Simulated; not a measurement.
A plane-wave DFT run (scalar-relativistic PAW potentials unless the input names others): input and command.

```yaml
crystal:
  lattice:
    - [2.5947045753, 0.0, 0.0]
    - [-1.2973522877, 2.2470800775, 0.0]
    - [0.0, 0.0, 6.3589309704]
  atoms:
    - { symbol: Ni, position: [0.0, 0.0, 0.0] }
    - { symbol: H, position: [0.6666666667, 0.3333333333, 0.1666666667] }
    - { symbol: Ni, position: [0.3333333333, 0.6666666667, 0.3333333333] }
    - { symbol: H, position: [0.0, 0.0, 0.5] }
    - { symbol: Ni, position: [0.6666666667, 0.3333333333, 0.6666666667] }
    - { symbol: H, position: [0.3333333333, 0.6666666667, 0.8333333333] }
basis:
  ecutwfc: 420
  ecutrho_ratio: 1
kpoints:
  mp_grid: { grid: [18, 18, 6] }
hamiltonian:
  xc: pbesol
scf:
  occupations: { method: gaussian, width: 0.1 }
  max_iter: 80
output:
  forces: true
  eigenvalues: true
  stress: true
```

```bash
dft run input.yaml --threads 2 --pin off --max-ram 4096MiB --backend cpu --events-out ev --progress --plain --runs-dir out
```

Abridged log:
```
Pseudopotentials: kind: paw
Pseudopotential: Ni, paw, valence charge 18, recommended cutoff 420 eV (normal)
Pseudopotential: H, paw, valence charge 1, recommended cutoff 420 eV (normal)
Functional definition: PBEsol
Crystal: 6 atoms, lattice volume = 37.076 Å³
Basis set: ecut = 420 eV, 735 PW (Γ), exchange–correlation on 32×32×64 points (8 copies of the dense FFT grid, shifted against one another)
Bands: 35, of which v1, the nominal top of the filled ones, is band 29 counted from 1 (28 counted from 0)
Symmetry: 36 space group operations
Space group: R-3m (ITA 166), of the structure as read, at distance tolerance 3.3e-5 Å
k-points: 202 of 1944
Initial density: superposition of atomic densities (neutral atoms: chi_scale 0, normalization atom), corrected by the library's trained network
Initial wavefunctions: pseudopotential atomic-orbital guess
Functional: x = pbesol(κ = 0.804, μ = 0.12345679), c = pbesol(β = 0.046)
SCF iter   1: F=—  HF=-17466.001996 eV  |F-HF|=—  |Δ(HF+E_count)|=         —  Δρ=8.40e-3  dr2=1.40e-2  ethr=1.77e-3  ⟨swp⟩=5.1  Hψ=23012  notcnv=0  defer=101
SCF iter   2: F=—  HF=-17465.999336 eV  |F-HF|=—  |Δ(HF+E_count)|=   2.66e-3  Δρ=6.01e-3  dr2=6.61e-3  ethr=2.45e-5  ⟨swp⟩=2.0  Hψ=15354  notcnv=0  defer=190
SCF iter   3: F=—  HF=-17465.999882 eV  |F-HF|=—  |Δ(HF+E_count)|=   5.46e-4  Δρ=7.43e-3  dr2=1.08e-2  ethr=1.16e-5  ⟨swp⟩=2.0  Hψ=13564  notcnv=0  defer=190
SCF iter   4: F=—  HF=-17465.997918 eV  |F-HF|=—  |Δ(HF+E_count)|=   1.96e-3  Δρ=2.81e-3  dr2=1.56e-3  ethr=1.16e-5  ⟨swp⟩=2.1  Hψ=8931  notcnv=0  defer=190
SCF iter   5: F=—  HF=-17465.997591 eV  |F-HF|=—  |Δ(HF+E_count)|=   3.27e-4  Δρ=4.65e-4  dr2=4.27e-5  ethr=2.73e-6  ⟨swp⟩=2.0  Hψ=8958  notcnv=0  defer=190
SCF iter   6: F=—  HF=-17465.997590 eV  |F-HF|=—  |Δ(HF+E_count)|=   1.54e-6  Δρ=3.76e-5  dr2=2.90e-7  ethr=7.48e-8  ⟨swp⟩=2.0  Hψ=9478  notcnv=0  defer=190
SCF iter   7: F=-17465.997590 eV  HF=-17465.997590 eV  |F-HF|=9.60e-10  |Δ(HF+E_count)|=   2.32e-9  Δρ=2.56e-6  dr2=1.68e-9  ethr=1.75e-10  ⟨swp⟩=8.3  Hψ=31936  notcnv=0
SCF 1 converged in 7 iterations: F = -17465.997590 eV  dr2 = 1.68e-9
SCF converged after 7 iterations
Free energy (F): -17465.997590 eV
Harris-Foulkes:  -17465.997590 eV  (|F-HF|=9.60e-10)
Internal energy: -17465.986887 eV  (E = F + TS)
E sigma→0 (E₀):  -17465.992239 eV
Entropy (-TS):   -0.010702 eV (-1.784 meV/atom)
Fermi energy:    17.378674 eV
--- Forces (eV/Å), atoms counted from 1 ---
  atom   1  Ni     0.00000000     0.00000000     0.00000000
  atom   2  H      0.00000000     0.00000000     0.00000000
  atom   3  Ni     0.00000000     0.00000000     0.00000000
  atom   4  H      0.00000000     0.00000000     0.00000000
  atom   5  Ni     0.00000000     0.00000000     0.00000000
  atom   6  H      0.00000000     0.00000000     0.00000000
--- Stress (GPa, compression-positive) ---
       55.925366       0.000000       0.000000
        0.000000      55.925366       0.000000
        0.000000       0.000000      56.047879
  P = ⅓ Tr σ = 55.9662 GPa (559.662 kbar)
```

Q: Find the fault.

A: The fault is a density cutoff too low for products of the waves, which reach up to 4 times the waves' cutoff (basis.ecutrho_ratio: not typed → 1, the first being the value of the sound run). Setting it back cures it. The log, from which this was withheld above, says: «Warning: basis.ecutrho_ratio = 1 (ecutrho = 420 eV) is below the records' recommended 1680 eV» «settings of this run that can trade accuracy for cost: basis.ecutrho_ratio < 4. Do not mix this run's numbers with those of runs without the same settings; the input reference describes each key» The run converged all the same, with an energy at zero smearing 571 meV/atom below the reference's, pressure 55.97 GPa, largest force 0.000 eV/Å, no gap on the mesh, so convergence alone doesn't show that an input is right. A reference run on usual settings, whose relaxation ended at this geometry, converged, and the end of its own relaxation has pressure 0.00 GPa, largest force 0.000 eV/Å, no gap on the mesh.

Time: 8.2 s on 2 threads of Arm Neoverse V2, with other jobs on the host, peak memory 0.47 GiB.